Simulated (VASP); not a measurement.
# Mg2Si in VASP: relaxation of the atoms with PBE

Aim: the relaxation of the atoms of Mg2Si with PBE.

All numbers are computed with VASP 6.6.1; they aren't measurements. Logs are shortened: lines on timing, memory, paths and dates and some standing lists are left out, and cuts for length are marked.

### Step 1. Starting point

The cell holds a slab with vacuum, 9 atoms: a = 4.497 Å, b = 4.497 Å, c = 23.179 Å, α = 90.00°, β = 90.00°, γ = 120.00°.

The cell was built by a generator and needn't be a form met in nature.

### Step 2. Relaxation of the atoms, PBE

Contents of INCAR:

```
PREC = Accurate ; ENCUT = 520
EDIFF = 1E-6 ; ISMEAR = 0
SIGMA = 0.03 ; LREAL = False
LASPH = True ; NELM = 120
ALGO = Fast ; ISIF = 2
LWAVE = False ; LCHARG = False
LDIPOL = True ; IDIPOL = 3
DIPOL = 0.5 0.5 0.500 ; GGA = PE
IBRION = 2 ; NSW = 90
EDIFFG = -0.01 ; KPAR = 2
```

Contents of KPOINTS:

```
Automatic mesh
0
Gamma
  7 7 1
```

Contents of POSCAR:

```
Mg2Si
1.0
    4.4967607000      0.0000000000      0.0000000000
   -2.2483804000      3.8943090000      0.0000000000
    0.0000000000      0.0000000000     23.1789060600
Mg Si
6 3
Direct
    0.0000000000      0.0000000000      0.3019987200
    0.3333330000      0.6666670000      0.3811992300
    0.6666670000      0.3333330000      0.4603997400
    0.0000000000      0.0000000000      0.5396002600
    0.3333330000      0.6666670000      0.6188007700
    0.6666670000      0.3333330000      0.6980012800
    0.6666670000      0.3333330000      0.3415968100
    0.3333330000      0.6666670000      0.5000021700
    0.0000000000      0.0000000000      0.6584031900
```

Potentials or basis: VASP PAW PBE potentials, release 64 (Mg, Si).

Started as:

```bash
$ cat potpaw_PBE.64/Mg/POTCAR potpaw_PBE.64/Si/POTCAR > POTCAR
$ mpirun -np 2 vasp_std > vasp.out
```

OUTCAR:

```text
PREC = Accurate
   ENCUT = 520
   EDIFF = 1E-6
   ISMEAR = 0
   LREAL = False
   LASPH = True
   NELM = 120
   ISIF = 2
   GGA = PE
   IBRION = 2
   NSW = 90
   EDIFFG = -0.01

 ion  position               nearest neighbor table
   1  0.000  0.000  0.302-   7 2.75   7 2.75   7 2.75   2 3.18   2 3.18   2 3.18
   2  0.333  0.667  0.381-   7 2.75   7 2.75   7 2.75   8 2.75   3 3.18   3 3.18   1 3.18   1 3.18
                             1 3.18   3 3.18
   3  0.667  0.333  0.460-   8 2.75   8 2.75   8 2.75   7 2.75   2 3.18   2 3.18   4 3.18   4 3.18
                             4 3.18   2 3.18
   4  0.000  0.000  0.540-   8 2.75   8 2.75   8 2.75   9 2.75   5 3.18   3 3.18   5 3.18   5 3.18
                             3 3.18   3 3.18
   5  0.333  0.667  0.619-   8 2.75   9 2.75   9 2.75   9 2.75   6 3.18   6 3.18   4 3.18   4 3.18
                             4 3.18   6 3.18
   6  0.667  0.333  0.698-   9 2.75   9 2.75   9 2.75   5 3.18   5 3.18   5 3.18
   7  0.667  0.333  0.342-   1 2.75   1 2.75   1 2.75   2 2.75   2 2.75   2 2.75   3 2.75
   8  0.333  0.667  0.500-   5 2.75   4 2.75   4 2.75   4 2.75   3 2.75   3 2.75   3 2.75   2 2.75

   9  0.000  0.000  0.658-   6 2.75   6 2.75   6 2.75   5 2.75   5 2.75   5 2.75   4 2.75

  LATTYP: Found a hexagonal cell.
 ALAT       =     4.4967607000
 C/A-ratio  =     5.1545785080

  Lattice vectors:

 A1 = (   4.4967607000,   0.0000000000,   0.0000000000)
 A2 = (  -2.2483804000,   3.8943090000,   0.0000000000)
 A3 = (   0.0000000000,   0.0000000000,  23.1789060600)

Analysis of symmetry for initial positions (statically):
=====================================================================
 Subroutine PRICEL returns:
 Original cell was already a primitive cell.

 Routine SETGRP: Setting up the symmetry group for a
 hexagonal supercell.

 Subroutine GETGRP returns: Found 12 space group operations
 (whereof  6 operations were pure point group operations)
 out of a pool of 24 trial point group operations.

The static configuration has the point symmetry C_3v.
 The point group associated with its full space group is D_3d.

Analysis of symmetry for dynamics (positions and initial velocities):
=====================================================================
 Subroutine PRICEL returns:
 Original cell was already a primitive cell.

 Routine SETGRP: Setting up the symmetry group for a
 hexagonal supercell.

 Subroutine GETGRP returns: Found 12 space group operations
 (whereof  6 operations were pure point group operations)
 out of a pool of 24 trial point group operations.

The dynamic configuration has the point symmetry C_3v.
 The point group associated with its full space group is D_3d.

 Subroutine INISYM returns: Found 12 space group operations
 (whereof  6 operations are pure point group operations),
 and found     1 'primitive' translations

----------------------------------------------------------------------------------------

                                     Primitive cell

  volume of cell :     405.9038

  direct lattice vectors                    reciprocal lattice vectors
     4.496760700  0.000000000  0.000000000     0.222382303  0.128392485  0.000000000
    -2.248380400  3.894309000  0.000000000     0.000000000  0.256784965  0.000000000
     0.000000000  0.000000000 23.178906060     0.000000000  0.000000000  0.043142675

  length of vectors
     4.496760700  4.496760724 23.178906060     0.256784966  0.256784965  0.043142675

  position of ions in fractional coordinates (direct lattice)
     0.000000000  0.000000000  0.301998720
     0.333333000  0.666667000  0.381199230
     0.666667000  0.333333000  0.460399740
     0.000000000  0.000000000  0.539600260
     0.333333000  0.666667000  0.618800770
     0.666667000  0.333333000  0.698001280
     0.666667000  0.333333000  0.341596810
     0.333333000  0.666667000  0.500002170
     0.000000000  0.000000000  0.658403190

  ion indices of the primitive-cell ions
   primitive index   ion index
                 1           1
                 2           2
                 3           3
                 4           4
                 5           5
                 6           6
                 7           7
                 8           8
                 9           9

----------------------------------------------------------------------------------------

 KPOINTS: Automatic mesh

Automatic generation of k-mesh.
 Grid dimensions read from file:
 generate k-points for:    7    7    1

 Generating k-lattice:

  Cartesian coordinates                     Fractional coordinates (reciprocal lattice)
     0.031768900  0.018341784  0.000000000     0.142857143 -0.000000000  0.000000000
     0.000000000  0.036683566  0.000000000     0.000000000  0.142857143  0.000000000
     0.000000000  0.000000000  0.043142675     0.000000000  0.000000000  1.000000000

  Length of vectors
     0.036683567  0.036683566  0.043142675

  Shift w.r.t. Gamma in fractional coordinates (k-lattice)
     0.000000000  0.000000000  0.000000000

 Subroutine IBZKPT returns following result:
 ===========================================

 Found      8 irreducible k-points:

 Following reciprocal coordinates:
            Coordinates               Weight
  0.000000  0.000000  0.000000      1.000000
  0.142857  0.000000  0.000000      6.000000
  0.285714 -0.000000  0.000000      6.000000
  0.428571  0.000000  0.000000      6.000000
  0.142857  0.142857  0.000000      6.000000
  0.285714  0.142857  0.000000     12.000000
  0.428571  0.142857  0.000000      6.000000
  0.285714  0.285714  0.000000      6.000000
   k-points           NKPTS =      8   k-points in BZ     NKDIM =      8   number of bands    NBANDS=     17
   number of dos      NEDOS =    301   number of ions     NIONS =      9
   total plane-waves  NPLWV = 233280
   dimension x,y,z NGX =    36 NGY =   36 NGZ =  180
   dimension x,y,z NGXF=    72 NGYF=   72 NGZF=  360
   ions per type =               6   3
   NGX,Y,Z   is equivalent  to a cutoff of  13.31, 13.31, 12.91 a.u.
   NGXF,Y,Z  is equivalent  to a cutoff of  26.62, 26.62, 25.82 a.u.
 SYSTEM =  unknown system
   PREC   = accura    normal or accurate (medium, high low for compatibility)
   ISTART =      0    job   : 0-new  1-cont  2-samecut
   ICHARG =      2    charge: 1-file 2-atom 10-const
   ISPIN  =      1    spin polarized calculation?
   LNONCOLLINEAR =      F non collinear calculations
   LSORBIT =      F    spin-orbit coupling
   LASPH  =      T    aspherical Exc in radial PAW
   ENCUT  =  520.0 eV  38.22 Ry    6.18 a.u.   8.36  8.36 43.10*2*pi/ulx,y,z
   NELM   =    120;   NELMIN=  2; NELMDL= -5     # of ELM steps
   EDIFF  = 0.1E-05   stopping-criterion for ELM
   LREAL  =      F    real-space projection
   EDIFFG = -.1E-01   stopping-criterion for IOM
   NSW    =     90    number of steps for IOM
   IBRION =      2    ionic relax: 0-MD 1-quasi-New 2-CG
   NFREE  =      1    steps in history (QN), initial steepest desc. (CG)
   ISIF   =      2    stress and relaxation
   ISYM   =      2    0-nonsym 1-usesym 2-fastsym
   POTIM  = 0.5000    time-step for ionic-motion
   TEBEG  =    0.0;   TEEND  =   0.0 temperature during run
   PSTRESS=    0.0 pullay stress
   NELECT =      24.0000    total number of electrons
   NUPDOWN=      -1.0000    fix difference up-down
   EMIN   =  10.00;   EMAX   =-10.00  energy-range for DOS
   EFERMI =   0.00;   METHOD = LEGACY
   ISMEAR =     0;   SIGMA  =   0.03  broadening in eV -4-tet -1-fermi 0-gaus
   EFERMI_NEDOS =   21; number of points for ismear=-14 and -15
   IALGO  =     68    algorithm
   IMIX   =      4    mixing-type and parameters
     AMIX     =   0.40;   BMIX     =  1.00
     AMIX_MAG =   1.60;   BMIX_MAG =  1.00
  volume/ion in A,a.u.               =      45.10       304.35
  Fermi-wavevector in a.u.,A,eV,Ry     =   0.637780  1.205229  5.534350  0.406763
  Thomas-Fermi vector in A             =   1.702901
   LORBIT       =      0    0 simple, 1 ext, 2 COOP (PROOUT), +10 PAW based schemes
   GGA     = PE    functional components
   LHFCALC =     F    Hartree Fock is set to
   AEXX    =    0.0000 exact exchange contribution
   IVDW    =     0    specifies the selected vdW correction
   LEPSILON=     F    determine dielectric tensor
   LRPA    =     F    only Hartree local field effects (RPA)
 conjugate gradient relaxation of ions
 non-spin polarized calculation
 RMM-DIIS sequential band-by-band and
 Gauss-broadening in eV      SIGMA  =   0.03
  energy-cutoff  :      520.00
  volume of cell :      405.90
 maximum number of plane-waves:     11025
 NGX is ok and might be reduce to    36
   NGX = 17   NGY = 17   NGZ = 87

--------------------------------------- Ionic step        1  -------------------------------------------

 number of electron      23.9999999 magnetization

 Free energy of the ion-electron system (eV)
  ---------------------------------------------------
  ext. energy  EPLUGINS =         0.00000000
  ---------------------------------------------------
  free energy    TOTEN  =       -25.29506816 eV

  energy without entropy =      -25.29506816  energy(sigma->0) =      -25.29506816

------------------------ aborting loop because EDIFF is reached ----------------------------------------

  FORCE on cell =-STRESS in cart. coord.  units (eV):
  Direction    XX          YY          ZZ          XY          YZ          ZX
  --------------------------------------------------------------------------------------
  -------------------------------------------------------------------------------------
  Total       -2.1025850     -2.1025850     -1.0070346      0.0000000      0.0000000     -0.0000000
  in kB       -8.2992915     -8.2992915     -3.9749517      0.0000001      0.0000000     -0.0000000
  external PRESSURE =      -6.8578449 kB  Pullay stress =       0.0000000 kB
[... 110 lines left out ...]
  FREE ENERGIE OF THE ION-ELECTRON SYSTEM (eV)
  ---------------------------------------------------
  free  energy   TOTEN  =       -25.4145089659 eV

  energy  without entropy=      -25.4145089659  energy(sigma->0) =      -25.41450897

[... ionic steps 4 to 8 ...]

--------------------------------------- Ionic step        9  -------------------------------------------

 number of electron      23.9999999 magnetization

------------------------ aborting loop because EDIFF is reached ----------------------------------------

  FORCE on cell =-STRESS in cart. coord.  units (eV):
  Direction    XX          YY          ZZ          XY          YZ          ZX
  --------------------------------------------------------------------------------------
  -------------------------------------------------------------------------------------
  Total       -1.1790699     -1.1790699     -0.3806159      0.0000000      0.0000000     -0.0000000
  in kB       -4.6540067     -4.6540067     -1.5023612      0.0000001      0.0000000     -0.0000000
  external PRESSURE =      -3.6034582 kB  Pullay stress =       0.0000000 kB
[... 71 lines left out ...]
  energy  without entropy=      -25.4309351274  energy(sigma->0) =      -25.43093513

--------------------------------------- Ionic step       11  -------------------------------------------

 number of electron      23.9999999 magnetization

 dipolmoment           0.000000      0.000000     -0.000213 electrons x Angstroem

 Free energy of the ion-electron system (eV)
  ---------------------------------------------------
  ext. energy  EPLUGINS =         0.00000000
  ---------------------------------------------------
  free energy    TOTEN  =       -25.43123269 eV

  energy without entropy =      -25.43123269  energy(sigma->0) =      -25.43123269

 E-fermi :   0.0916     XC(G=0):  -4.7912

 val. band max:       -0.0776421187   @ k =   0.0000   0.0000   0.0000
 cond. band min:       0.5346959321   @ k =   0.4286   0.0000   0.0000
 fundamental gap:      0.6123380508
 Fermi energy:         0.0915531210

 k-point     1 :       0.0000    0.0000    0.0000
  band No.  band energies     occupation
      1      -8.8595      2.00000
      2      -8.3983      2.00000
      3      -7.8469      2.00000
      4      -4.0210      2.00000
      5      -2.5157      2.00000
      6      -1.0315      2.00000
[... 9 lines left out ...]
     16       2.1081      0.00000
     17       2.2968      0.00000
[... 125 lines left out ...]
      3      -7.0164      2.00000
      4      -4.0178      2.00000
      5      -3.8811      2.00000
      6      -3.6571      2.00000
[... 9 lines left out ...]
     16       2.3759      0.00000
     17       3.3224      0.00000

------------------------ aborting loop because EDIFF is reached ----------------------------------------

 vacuum level on the upper side and lower side of the slab       (xc-potential included)        -0.008        -0.006

  FORCE on cell =-STRESS in cart. coord.  units (eV):
  Direction    XX          YY          ZZ          XY          YZ          ZX
  --------------------------------------------------------------------------------------
  -------------------------------------------------------------------------------------
  Total       -1.0507446     -1.0507446     -0.0258104      0.0000000      0.0000000     -0.0000000
  in kB       -4.1474830     -4.1474830     -0.1018783      0.0000001      0.0000000     -0.0000000
  external PRESSURE =      -2.7989481 kB  Pullay stress =       0.0000000 kB

 VOLUME and BASIS-vectors are now :
 -----------------------------------------------------------------------------
  energy-cutoff  :      520.00
  volume of cell :      405.90
      direct lattice vectors                 reciprocal lattice vectors
     4.496760700  0.000000000  0.000000000     0.222382303  0.128392485  0.000000000
    -2.248380400  3.894309000  0.000000000     0.000000000  0.256784965  0.000000000
     0.000000000  0.000000000 23.178906060     0.000000000  0.000000000  0.043142675
[... 15 lines left out ...]
  FREE ENERGIE OF THE ION-ELECTRON SYSTEM (eV)
  ---------------------------------------------------
  free  energy   TOTEN  =       -25.4312326924 eV

  energy  without entropy=      -25.4312326924  energy(sigma->0) =      -25.43123269

 reached required accuracy - stopping structural energy minimisation

 vacuum level on the upper side and lower side of the slab         3.257         3.260
```

Wall time 4.4 min (2 MPI ranks of Intel Xeon Platinum 8559C (Emerald Rapids), shared host); peak memory 0.56 GiB.

What came out:

| Property | Result |
| --- | --- |
| Free energy | -25.4312 eV |
| Energy gained by relaxing | 15.1 meV/atom |
| Ionic steps | 11 |
| Largest force after relaxing | 0.005 eV/Å |
| Band gap on the k mesh | 0.61 eV, indirect (least direct gap 1.32 eV) |

Forces in eV/Å, atoms in the order of the input:
```
Mg   0.000  0.000 -0.002
Mg   0.000  0.000  0.000
Mg   0.000  0.000 -0.005
Mg   0.000  0.000  0.005
Mg   0.000  0.000  0.000
Mg   0.000  0.000  0.002
Si   0.000  0.000  0.005
Si   0.000  0.000  0.000
Si   0.000  0.000 -0.005
```

Step by step:
```tsv
step	energy change (eV)	largest force (eV/Å)	pressure (GPa)
1	0.0000	0.5681	-0.69
2	-0.0499	0.4541	-0.66
3	-0.1194	0.1687	-0.57
4	-0.1202	0.1813	-0.55
5	-0.1267	0.0914	-0.52
6	-0.1303	0.0711	-0.47
7	-0.1320	0.0460	-0.45
8	-0.1343	0.0398	-0.38
9	-0.1344	0.0470	-0.36
10	-0.1359	0.0202	-0.31
11	-0.1362	0.0051	-0.28
```

Final structure:
```
CELL_PARAMETERS angstrom
4.49676 0.00000 0.00000
-2.24838 3.89431 0.00000
0.00000 0.00000 23.17891
ATOMIC_POSITIONS crystal
Mg 0.00000 0.00000 0.31035
Mg 0.33333 0.66667 0.38211
Mg 0.66667 0.33333 0.45970
Mg 0.00000 0.00000 0.54030
Mg 0.33333 0.66667 0.61789
Mg 0.66667 0.33333 0.68965
Si 0.66667 0.33333 0.33885
Si 0.33333 0.66667 0.50000
Si 0.00000 0.00000 0.66115
```

Levels at points of the mesh, in eV from the valence-band top:
```tsv
k point	band 9	band 10	band 11	band 12	band 13	band 14	band 15	band 16
(0.00, 0.00, 0.00)	-0.27	-0.27	0.00	0.00	1.32	1.60	2.00	2.19
```
